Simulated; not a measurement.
**ReO3-type GdCl3**

Computed with an electronic-structure code (plane waves, PAW, 420 eV cutoff): PBE+U (U_eff = 6 eV on Gd 4f), scalar-relativistic, collinear spin, 4×4×4 k-mesh, Gaussian smearing of 0.05 eV; PAW files: the program's generated set soft_2.

```
Gd Cl
1.0
     5.36498    0.00000    0.00000
     0.00000    5.36498    0.00000
     0.00000    0.00000    5.36498
Gd Cl
1 3
Cartesian
  0.0000 0.0000 0.0000
  2.6825 0.0000 0.0000
  0.0000 0.0000 2.6825
  0.0000 2.6825 0.0000
```

This is a trial structure; measured cells of the compound in the Crystallography Open Database are in space group P63/m. The ideal cubic cell shuts out tilts of the octahedra, which such structures often take.

The geometry is fixed. Moments are started on Gd in several ways. q is the propagation vector of an order in a doubled cell, in units of this cell's reciprocal vectors; doubled cells take an equivalent mesh or are counted from a ferromagnetic run in the same cell, unless said otherwise. Energies count from the first row, the state in which the cell was relaxed.

The starts:
- ferromagnetic
- no spin polarisation
- antiparallel, q = (0, 0, 1/2)
- antiparallel, q = (0, 1/2, 1/2)
- antiparallel, q = (1/2, 1/2, 1/2)

Question: Which start ends lowest?

Answer: None is resolved: all magnetic starts end within 0.3 meV/atom of each other.

```
                            start  largest typed moment (μB)  ΔE (meV/atom)  gap on the mesh (eV)  P (GPa)  final spin moments (μB)
                    ferromagnetic                      7.65*            0.0                  3.80      0.0                  Gd 6.96
             no spin polarisation                       0.00         2707.4                 metal     -0.3                     none
    antiparallel, q = (0, 0, 1/2)                      7.00*           -0.1                  3.82      0.0           Gd 6.96, -6.96
  antiparallel, q = (0, 1/2, 1/2)                       7.00           -0.2                  4.05      0.0           Gd 6.96, -6.96
antiparallel, q = (1/2, 1/2, 1/2)                       7.00           -0.3                  4.09      0.0           Gd 6.96, -6.96
```

A star marks runs that didn't start from the typed moments alone: they went on from the state of an earlier run.

The row without spin polarisation prices the pairing of the open shell's electrons, in one of several fillings that the shell can take under U, not a magnetic ordering energy.

Only orders that fit these small cells were tried, so the real crystal's order may be another.

Hund's first rule gives Gd³⁺ with 7 f electrons 7 unpaired spins, a spin moment of 7 μB; the run has 6.96 μB on Gd (atomic spheres) and 7.05 f electrons on orthogonalised orbitals. The moment is close to the ion's, so in this run the shell is localised and nearly fully polarised.

Spin–orbit coupling is left out. The run wasn't fully tested for a lower electronic state. Site moments are of spin, integrated over atomic spheres.

Timing: 7 of the runs behind this (inputs of 4 to 8 atoms) took 2.6 to 28 s of wall time each (median 11 s), on 2 threads of Arm Neoverse V2. Launch command: `dft run input.yaml --threads 2 --pin off --max-ram 2662MiB --backend cpu --events-out ev --progress --plain --runs-dir out`. The hosts were shared with other jobs. The program was a development build.
